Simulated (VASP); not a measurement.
**BP in VASP: a PBE single point**

Aim: gap, levels, forces and stress of BP (rocksalt), strained and with displaced atoms at fixed geometry. Runs: PBE. The results are then set beside those of the unnamed code for the same cell. This is a trial cell built on a prototype, not taken from a measured structure, and it needn't be the compound's ground state.

Program: VASP 6.6.1. PAW datasets, plane waves. (Calculated; spin-unpolarised; the phase may be known or hypothetical.)

## Step 1: Starting point

Space group P1 (No. 1), triclinic; a = 2.984 Å, b = 3.023 Å, c = 3.082 Å, α = 119.2°, β = 90.3°, γ = 119.0° in the conventional setting, 10.06 Å³ an atom. Around B lie 6 P at 2.07–2.23 Å; around P lie 6 B at 2.07–2.23 Å.

Coordinates:

```cif
data_structure
_symmetry_space_group_name_H-M 'P 1'
_symmetry_Int_Tables_number 1
_cell_length_a 3.0891
_cell_length_b 3.0988
_cell_length_c 3.0816
_cell_angle_alpha 59.065
_cell_angle_beta 58.665
_cell_angle_gamma 57.653
_cell_volume 20.12
loop_
_atom_site_label
_atom_site_type_symbol
_atom_site_fract_x
_atom_site_fract_y
_atom_site_fract_z
_atom_site_occupancy
B1 B 0.00130 0.00950 0.00180 1
P1 P 0.49940 0.49610 0.48410 1
```

## Step 2: PBE at this geometry

INCAR

```
ENCUT = 520.000000
SIGMA = 0.020000
EDIFF = 1.00e-07
GGA = PE
PREC = Accurate
IBRION = -1
ISIF = 2
ISMEAR = -1
NBANDS = 11
NELM = 120
NSW = 0
LASPH = .TRUE.
LCHARG = .TRUE.
LELF = .TRUE.
LWAVE = .FALSE.
LREAL = .FALSE.
```

KPOINTS

```
KPOINTS created by Atomic Simulation Environment
0
Gamma
8 8 8
0 0 0
```

POSCAR

```
B  P
 1.0000000000000000
     0.0613000000000000    2.1640000000000001    2.2035999999999998
     2.1661000000000001    0.0494000000000000    2.2155000000000000
     2.1739000000000002    2.1837000000000000    0.0416000000000000
 B   P
   1   1
Cartesian
  0.0245706600000000  0.0072131600000000  0.0239868100000000
  2.1576004200000001  2.1623381099999999  2.2197259499999999
```

Potentials: the recommended PBE PAW datasets, 8 valence electrons in the neutral cell.

Run with:

```
$ mpirun -np 1 vasp_std
```

Standard output, without the iteration lines:

```text
POSCAR found type information on POSCAR B P
 POSCAR found :  2 types and       2 ions
 LDA part: xc-table for (Slater+PW92), standard interpolation
 POSCAR, INCAR and KPOINTS ok, starting setup
 FFT: planning ... GRIDC
 FFT: planning ... GRID_SOFT
 FFT: planning ... GRID
 WAVECAR not read
 entering main loop
```

OSZICAR:

```text
N       E                     dE             d eps       ncg     rms          rms(c)
DAV:   1     0.884508747184E+01    0.88451E+01   -0.40425E+03  5728   0.667E+02
DAV:   2    -0.104718660788E+02   -0.19317E+02   -0.18468E+02  7473   0.106E+02
DAV:   3    -0.109995754540E+02   -0.52771E+00   -0.51836E+00  7018   0.145E+01
DAV:   4    -0.110011904756E+02   -0.16150E-02   -0.16145E-02  6625   0.913E-01
DAV:   5    -0.110011954653E+02   -0.49897E-05   -0.49890E-05  6851   0.485E-02    0.630E+00
DAV:   6    -0.107858396068E+02    0.21536E+00   -0.76071E-01  6284   0.338E+00    0.338E+00
DAV:   7    -0.107812349040E+02    0.46047E-02   -0.59665E-02  7107   0.134E+00    0.133E+00
DAV:   8    -0.107815763574E+02   -0.34145E-03   -0.34956E-03  6240   0.348E-01    0.162E-01
DAV:   9    -0.107816707118E+02   -0.94354E-04   -0.23050E-04  6761   0.952E-02    0.475E-02
DAV:  10    -0.107816766952E+02   -0.59834E-05   -0.30384E-05  6303   0.331E-02    0.185E-02
DAV:  11    -0.107816774047E+02   -0.70951E-06   -0.36483E-06  6595   0.121E-02    0.429E-03
DAV:  12    -0.107816774047E+02   -0.74465E-11   -0.38609E-07  6350   0.387E-03
   1 F= -.10781677E+02 E0= -.10781267E+02  d E =-.821501E-03
```

From OUTCAR:

```text
k-points           NKPTS =    260   k-points in BZ     NKDIM =    260   number of bands    NBANDS=     11

   NELECT =       8.0000    total number of electrons

   dimension x,y,z NGX =    24 NGY =   24 NGZ =   24
   dimension x,y,z NGXF=    48 NGYF=   48 NGZF=   48

  energy-cutoff  :      520.00
  volume of cell :       20.12
      direct lattice vectors                 reciprocal lattice vectors
     0.061300000  2.164000000  2.203600000    -0.240383044  0.234926799  0.229784847
     2.166100000  0.049400000  2.215500000     0.234718684 -0.237993280  0.227186968
     2.173900000  2.183700000  0.041600000     0.232904614  0.230514849 -0.232851328

 k-points in reciprocal lattice and weights: KPOINTS created by Atomic Simulation Env
   0.00000000  0.00000000  0.00000000       0.002
   0.12500000  0.00000000 -0.00000000       0.004
   0.25000000  0.00000000 -0.00000000       0.004
   0.37500000  0.00000000 -0.00000000       0.004
   0.50000000  0.00000000 -0.00000000       0.002
   0.00000000  0.12500000  0.00000000       0.004
   0.12500000  0.12500000 -0.00000000       0.004
   0.25000000  0.12500000 -0.00000000       0.004
[... 252 more k-points ...]

 E-fermi :   9.6101

 k-point     1 :       0.0000    0.0000    0.0000
  band No.  band energies     occupation
      1      -7.2120      2.00000
      2       9.1441      2.00000
      3       9.9149      0.00000
      4      10.1286      0.00000
      5      15.6661      0.00000
      6      17.1200      0.00000
      7      17.4135      0.00000
      8      18.1064      0.00000
      9      18.1775      0.00000
     10      18.7098      0.00000
     11      19.1885      0.00000

 k-point     2 :       0.1250    0.0000   -0.0000
  band No.  band energies     occupation
      1      -6.8686      2.00000
      2       8.1707      2.00000
      3       9.0926      2.00000
      4       9.8523      0.00001
      5      15.5194      0.00000
      6      16.0317      0.00000
      7      16.9777      0.00000
      8      17.6460      0.00000
      9      18.3926      0.00000
     10      18.6228      0.00000
     11      18.9328      0.00000

 k-point     3 :       0.2500    0.0000   -0.0000
  band No.  band energies     occupation
      1      -5.8471      2.00000
      2       4.7699      2.00000
      3       9.0873      2.00000
      4       9.6273      0.59528
      5      13.6484      0.00000
      6      14.0051      0.00000
      7      15.3627      0.00000
      8      17.2131      0.00000
      9      19.8672      0.00000
     10      20.7557      0.00000
     11      21.2804      0.00000

 k-point     4 :       0.3750    0.0000   -0.0000
  band No.  band energies     occupation
      1      -4.1942      2.00000
      2       1.4291      2.00000
      3       9.4016      1.99994
      4       9.7055      0.01682
      5      11.8393      0.00000
      6      12.0517      0.00000
      7      14.7379      0.00000
      8      16.6784      0.00000
      9      22.4826      0.00000
     10      23.6814      0.00000
     11      24.1312      0.00000

 k-point     5 :       0.5000    0.0000   -0.0000
  band No.  band energies     occupation
      1      -2.5675      2.00000
      2      -0.7879      2.00000
      3       9.8730      0.00000
      4       9.9896      0.00000
      5      10.8914      0.00000
      6      11.0616      0.00000
      7      14.5375      0.00000
      8      16.4688      0.00000
      9      24.3539      0.00000
     10      25.6449      0.00000
     11      26.3015      0.00000

 k-point     6 :       0.0000    0.1250    0.0000
  band No.  band energies     occupation
      1      -6.8740      2.00000
      2       7.9949      2.00000
      3       9.1582      2.00000
      4       9.9591      0.00000
      5      15.5822      0.00000
      6      16.0704      0.00000
      7      16.9906      0.00000
      8      17.6203      0.00000
      9      18.4452      0.00000
     10      18.7008      0.00000
     11      18.9455      0.00000

 k-point     7 :       0.1250    0.1250   -0.0000
  band No.  band energies     occupation
      1      -6.7801      2.00000
      2       8.2174      2.00000
      3       8.9873      2.00000
      4       9.3873      1.99997
      5      13.4217      0.00000
      6      15.8834      0.00000
      7      17.4276      0.00000
      8      18.8394      0.00000
      9      19.2113      0.00000
     10      19.4820      0.00000
     11      19.9614      0.00000

[... the tables of k-points 8 to 260 left out ...]

  Total        0.1205795      0.1734176     -0.2681833     -0.0693352      0.0536093     -0.0501820
  in kB        9.6030169     13.8110733    -21.3582630     -5.5218897      4.2694773     -3.9965192
  external PRESSURE =       0.6852757 kB  Pullay stress =       0.0000000 kB

 POSITION                                       TOTAL-FORCE (eV/Angst)
 -----------------------------------------------------------------------------------
      0.02457      0.00721      0.02399        -0.000953      0.029445      0.054875
      2.15760      2.16234      2.21973         0.000953     -0.029445     -0.054875
 -----------------------------------------------------------------------------------
    total drift:                               -0.000013     -0.000017     -0.000006

  FREE ENERGIE OF THE ION-ELECTRON SYSTEM (eV)
  ---------------------------------------------------
  free  energy   TOTEN  =       -10.7816774047 eV

  energy  without entropy=      -10.7808559035  energy(sigma->0) =      -10.78126665
```

Hardware: 1 MPI rank of Intel Xeon Platinum 8488C, shared host.

With PBE the last filled band overlaps the next by 4.37 eV among the points of the k mesh, so there is no gap. The pressure is 0.07 GPa, and the largest force is 0.062 eV/Å, on atom 1 (B).

Density in a lattice plane of the grid's cell (edges 3.09 and 3.08 Å, at 0.010 of the third edge), which holds B.

Ten even steps from ' ' (0.21 e/Å³) to '@' (0.67 e/Å³):
```
====++%%@@%%##++--::..        ....--==**%%@@%%**
######%%@@@@%%**==--::..        ..::--++**%%%%%%
@@%%%%@@@@%%##**==--::..        ....::--++**%%%%
%%%%@@@@%%%%##**==--::....        ....::--==**##
****########**++==--::......        ....::--==++
====++++++++====--::::......          ......::--
::::----------::::::......              ........
......::::::::........                        ..
    ............              ............      
                              ..............    
                              ....::::::::::....
....                        ....::::--------::::
--::....                    ..::::--====++====--
==--::::..                  ..::--==++********++
##++==--::..              ....::--++**##%%%%%%%%
@@%%**++--::....          ....::==++##%%@@@@@@@@
@@@@%%##++==::..            ..::==++##%%@@@@@@@@
##%%@@@@##++--::..          ..::--++##%%@@%%####
==**%%@@%%##++--::..        ....--==**%%%%%%**==
..--**@@@@%%**==--....        ..::==++##%%%%**==
```
Columns run along the first of these edges and rows up along the second, over one cell in 24 and 20 even steps from the bottom left corner. Atoms in the plane (fractional): B at (0.00, 0.00).

ELF in the same plane.

Ten even steps from ' ' (0.02) to '@' (0.66):
```
    ..::++##@@@@%%**++==------==**##@@@@%%**--..
::::::--++##@@@@%%##**++==----==++**%%@@@@%%**==
**++==++**%%@@@@@@%%##++==========++##%%@@@@%%##
@@%%####%%%%@@@@@@%%##**++========++**##%%@@@@@@
@@@@@@@@@@@@@@@@@@%%##**++++========++++**##%%@@
%%@@@@@@@@@@@@%%%%##****++++==========++++**####
**##%%%%%%%%%%####**++++++==================++++
==++****######**++++============================
--====++++++++++====------======++++++====------
--------==========----------====++++**++++==----
------------==--------------==++****####****++==
++==------------------------==++**##%%%%%%##**++
**++++====----------------==++**##%%@@@@@@@@%%##
%%##**++++====--------====++++**##%%@@@@@@@@@@@@
@@@@%%##**++====------====++**##%%@@@@@@@@@@@@@@
%%@@@@%%%%##++====----====++**##%%@@@@%%%%####%%
++##%%@@%%%%##++==------==++**##%%@@@@##**++====
::==**%%%%%%%%**++==------==++##%%@@@@##++--::::
  ..--**%%@@%%##**==--------++**%%@@@@##++::..  
    ..--**%%@@%%##++==------==++##%%@@%%**==..  
```
Columns run along the first of these edges and rows up along the second, over one cell in 24 and 20 even steps from the bottom left corner. Atoms in the plane (fractional): B at (0.00, 0.00).

Both are smooth fields of the valence electrons: close to the nuclei they are not physical.

The highest ELF values outside the cores: 0.88 on the P–B line, 1.0 Å from P.

## Step 3: Results

| level | gap (eV) | pressure (GPa) | largest force (eV/Å) | unnamed code: gap (eV) | unnamed code: pressure (GPa) | unnamed code: force (eV/Å) |
| --- | --- | --- | --- | --- | --- | --- |
| PBE | -4.37* | 0.07 | 0.062 | -4.36 | 0.30 | 0.062 |

A negative gap is an overlap of bands. A star marks a gap among the mesh's points alone.

**Reading.** No gap over 0.02 eV opens. Forces up to 0.06 eV/Å (PBE) show atoms off their equilibrium places at that level. Each program uses its own PAW datasets and cutoff.

Cost: the PBE single point behind this (2 atoms in its input) needed 31 s of wall time on one MPI rank of Intel Xeon Platinum 8488C. The machine was shared, so the time is rough.
